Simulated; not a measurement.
## LaSb: levels along high-symmetry lines

```yaml
crystal:
  lattice:
    - [5.56234, 0.00000, 0.00000]
    - [-2.78117, 4.81713, 0.00000]
    - [0.00000, 0.00000, 6.48648]
  atoms:
    - { symbol: La, position: [0.33333, 0.66667, 0.93800] }
    - { symbol: La, position: [0.66667, 0.33333, 0.43800] }
    - { symbol: Sb, position: [0.33333, 0.66667, 0.43800] }
    - { symbol: Sb, position: [0.66667, 0.33333, 0.93800] }
```

Atoms are numbered in the order listed.

The conventional cell has a = 5.562 Å, b = 5.562 Å, c = 6.486 Å, α = 90.00°, β = 90.00°, γ = 120.00°. La (atom 1) is surrounded by 5 Sb at 3.21 to 3.24 Å. Sb (atom 3) is surrounded by 5 La at 3.21 to 3.24 Å.

The cell was built from the wurtzite type and relaxed in the same program, and has space group P6_3/mmc; it needn't be a known or the stable phase. The relaxation left the symmetry of that type.

No spin–orbit coupling, which matters for the heavy atoms here.

All numbers below come from an electronic-structure code, DFT, PBE, all-electron LAPW, scalar-relativistic.

Sampling and basis: a Γ-centred 10×10×6 k mesh, Fermi–Dirac smearing of 0.03 eV, basis error target 1 meV/atom, no spin polarisation.

Points in fractions of the reciprocal vectors of this cell: Γ (0, 0, 0), M (0.5, 0, 0), K (0.333, 0.333, 0), A (0, 0, 0.5), L (0.5, 0, 0.5), H (0.333, 0.333, 0.5). The path joins them by straight lines in the order Γ–M–K–Γ–A–L–H–A–L; legs that retrace an earlier one aren't tabulated. Energies are in eV from the Fermi level.

(1) Metal or insulator at this level of theory?

(2) Tabulate bands 48 to 55, counted from the lowest band of the run, along the path.

Results:

(1) No gap opens: metallic or semimetallic.

(2) 
```tsv
k (1/Å)	point	band 48	band 49	band 50	band 51	band 52	band 53	band 54	band 55
0.00	Γ	-1.63	-1.55	-1.55	-1.30	0.04	0.77	0.77	1.21
0.16		-1.59	-1.59	-1.43	-1.29	-0.16	0.71	0.92	1.36
0.33		-1.59	-1.44	-1.28	-1.12	-0.51	0.58	1.09	1.49
0.49		-1.51	-1.27	-1.21	-0.82	-0.75	0.47	1.14	1.30
0.65	M	-1.44	-1.18	-1.12	-1.01	-0.56	0.43	1.06	1.14
0.75		-1.47	-1.20	-1.12	-1.00	-0.52	0.35	0.99	1.22
0.84		-1.53	-1.27	-1.11	-1.00	-0.43	0.19	0.84	1.36
0.93		-1.60	-1.37	-1.09	-1.01	-0.33	0.07	0.71	1.49
1.03	K	-1.67	-1.45	-1.05	-1.05	-0.29	0.03	0.65	1.57
1.22		-1.74	-1.26	-1.17	-0.89	-0.51	0.17	0.92	1.43
1.41		-1.75	-1.33	-1.26	-0.99	-0.60	0.45	1.23	1.45
1.59		-1.68	-1.52	-1.40	-1.29	-0.21	0.68	0.96	1.39
1.78	Γ	-1.63	-1.55	-1.55	-1.30	0.04	0.77	0.77	1.21
1.90		-1.65	-1.59	-1.59	-1.47	-0.36	0.87	0.87	1.23
2.02		-1.71	-1.71	-1.68	-1.68	-1.11	1.12	1.12	1.30
2.15		-1.76	-1.76	-1.76	-1.75	-1.75	1.37	1.37	1.39
2.27	A	-2.11	-1.78	-1.78	-1.78	-1.78	1.48	1.48	1.51
2.43		-2.27	-1.71	-1.71	-1.68	-1.68	1.47	1.47	1.51
2.59		-2.49	-1.56	-1.56	-1.51	-1.51	1.48	1.48	1.50
2.76		-2.64	-1.49	-1.49	-1.29	-1.29	1.41	1.41	1.50
2.92	L	-2.69	-1.46	-1.46	-1.18	-1.18	1.31	1.31	1.51
3.01		-2.68	-1.45	-1.45	-1.19	-1.19	1.28	1.28	1.51
3.11		-2.68	-1.42	-1.42	-1.22	-1.22	1.19	1.19	1.50
3.20		-2.68	-1.38	-1.38	-1.26	-1.26	1.11	1.11	1.49
3.29	H	-2.68	-1.34	-1.34	-1.30	-1.30	1.08	1.08	1.49
3.48		-2.66	-1.43	-1.43	-1.27	-1.27	1.24	1.24	1.49
3.67		-2.54	-1.54	-1.54	-1.44	-1.44	1.45	1.45	1.51
3.86		-2.30	-1.68	-1.68	-1.65	-1.65	1.47	1.47	1.51
4.05	A	-2.11	-1.78	-1.78	-1.78	-1.78	1.48	1.48	1.51
```

The run behind this (4 atoms in its input) took 1.9 min on one thread (processor not recorded). Launch command: `dft run input.yaml --threads 1 --pin off --max-ram 3072MiB --backend cpu --events-out ev --progress --plain --runs-dir out`. The program was a development build.
